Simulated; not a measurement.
Crystals in the rock-salt structure, computed with PBE (plane-wave DFT, scalar-relativistic, harmonic phonons, no LO–TO term at Γ; fixed occupations; no spin; PAW, where unfrozen means all-electron datasets; each on its own modest k mesh, which can be coarse for ε∞).

| crystal | cell | k mesh | potentials | phonons by | Å³/atom | top Γ mode (cm⁻¹) | lowest mode at X = [0.5, 0, 0.5] (cm⁻¹) | top mode at X = [0.5, 0, 0.5] (cm⁻¹) | mean ε∞ | mean Born charge of the element in brackets (e) |
| --- | --- | --- | --- | --- | --- | --- | --- | --- | --- | --- |
| MgO [Mg] | relaxed | 6×6×6 | unfrozen PAW | linear response | 9.63 | 365 | 279 | 526 | 3.24 | 2.00 |
| KH [K] | typed | 6×6×6 | unfrozen PAW | linear response | 23.15 | 433 | 87 | 640 | 2.72 | 0.99 |
| KCl [K] | relaxed | 6×6×6 | unfrozen PAW | linear response | 32.47 | 126 | 60 | 136 | 2.28 | 1.13 |
| SrO [Sr] | relaxed | 6×6×6 | unfrozen PAW | linear response | 17.53 | ? | ? | ? | ? | ? |
| BaO [Ba] | relaxed | 6×6×6 | unfrozen PAW | linear response | 21.65 | 71 | 80 | 187 | 4.17 | 2.73 |

**Question.** Estimate the entries marked ?.

**Answer.** SrO: top Γ mode (cm⁻¹) 190, lowest mode at X = [0.5, 0, 0.5] (cm⁻¹) 122, top mode at X = [0.5, 0, 0.5] (cm⁻¹) 305, mean ε∞ 3.78, mean Born charge of the element in brackets (e) 2.44.
